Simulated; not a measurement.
Input and command of a calculation (plane waves; scalar-relativistic PAW potentials unless the input names others):

```yaml
crystal:
  lattice:
    - [3.8319348817, 0.0, 0.0]
    - [-1.9159674408, 3.3185529532, 0.0]
    - [0.0, 0.0, 15.6436391022]
  atoms:
    - { symbol: K, position: [0.0, 0.0, 0.0], spin: 2.0 }
    - { symbol: F, position: [0.6666666667, 0.3333333333, 0.1] }
    - { symbol: K, position: [0.3333333333, 0.6666666667, 0.2] }
    - { symbol: F, position: [0.0, 0.0, 0.3] }
    - { symbol: K, position: [0.6666666667, 0.3333333333, 0.4] }
    - { symbol: F, position: [0.3333333333, 0.6666666667, 0.5] }
    - { symbol: K, position: [0.0, 0.0, 0.6] }
    - { symbol: F, position: [0.6666666667, 0.3333333333, 0.7] }
    - { symbol: K, position: [0.3333333333, 0.6666666667, 0.8] }
    - { symbol: F, position: [0.6666666667, 0.3333333333, 0.9] }
basis:
  ecutwfc: 420
kpoints:
  mp_grid: { grid: [9, 9, 3] }
hamiltonian:
  xc: pbe
scf:
  occupations: { method: gaussian, width: 0.02 }
  max_iter: 80
output:
  forces: true
  eigenvalues: true
  stress: true
relax:
  adjacent_minimum: "off"
  f_tol: 0.01
  max_steps: 45
  cell: { stress_tol: 0.05 }
```

```bash
dft run input.yaml --threads 1 --pin off --max-ram 2560MiB --backend cpu --events-out ev --progress --plain --runs-dir out
```

Q: Will this input run?

A: The program refuses it, because of a moment without spin polarisation (crystal.atoms[0].spin: not typed → 2.0). Without that key it is accepted.

Abridged log:
```
Error: inconsistent input (magnetization.spin_polarized): false but per-atom `spin:`, `per_species`, `initial_magnetization`, `magnetic_field`, or `spin_locking` is set
```